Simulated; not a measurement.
Single sheet of Ti₂NCl₂ (a trial structure of the M2XT2 fcc type):

```
CELL_PARAMETERS angstrom
3.20074 0.00000 0.00000
-1.60037 2.77193 0.00000
0.00000 0.00000 35.77061
ATOMIC_POSITIONS crystal
Ti 0.33333 0.66667 0.50367
Ti 0.66667 0.33333 0.44683
N 0.00000 0.00000 0.47525
Cl 0.66667 0.33333 0.55061
Cl 0.33333 0.66667 0.39990
```

Theory: DFT PBE+D3(BJ), scalar-relativistic, plane waves, PAW. Settings: cutoff 420 eV, Γ-centred mesh 12×12×1 on the computed 10-atom cell, Gaussian smearing of 0.10 eV; no spin polarisation. No periodic images along c.

Two copies are stacked at this cell; shifts count in fractions of a and b, turns are about the origin, and heights relax. Binding counts from two free sheets, negative where bound; one atom of each layer keeps its place in the plane.

(1) What binding, spacing and gap does each stacking have?

Spin polarisation was left out, and a magnetic state may lie lower.

Results:

(1)
```
                                                       stacking binding (meV/Å²) centre to centre (Å) between outer atoms (Å) gap (mesh and path)
                                  Upper layer shifted by (0, 0)             -24.5                  8.43                     3.05  none (metal or semimetal)
                          Upper layer shifted by (0.333, 0.667)             -19.5                  8.80                     3.42  none (metal or semimetal)
                          Upper layer shifted by (0.667, 0.333)             -24.2                  8.45                     3.07  none (metal or semimetal)
                                Upper layer shifted by (0.5, 0)             -21.4                  8.64                     3.26  none (metal or semimetal)
        Upper layer turned by 180 degrees and shifted by (0, 0)             -19.5                  8.80                     3.42  none (metal or semimetal)
Upper layer turned by 180 degrees and shifted by (0.333, 0.667)             -24.3                  8.44                     3.07  none (metal or semimetal)
Upper layer turned by 180 degrees and shifted by (0.667, 0.333)             -24.3                  8.44                     3.07  none (metal or semimetal)
      Upper layer turned by 180 degrees and shifted by (0.5, 0)             -23.4                  8.49                     3.12  none (metal or semimetal)
```

Wall times, where recorded: PBE+D3(BJ) cell relaxation (5 atoms), 39 s; PBE+D3(BJ) relaxation (8 runs, 10 atoms), 1.9 to 5.7 min each. They ran on 4 threads of Arm Neoverse N1. Launch command: `dft run input.yaml --threads 4 --pin off --max-ram 10240MiB --backend cpu --events-out ev --progress --plain --runs-dir out`. The times give a sense of scale, and aren't a controlled comparison. The hosts were shared with other jobs. The program was a development build.
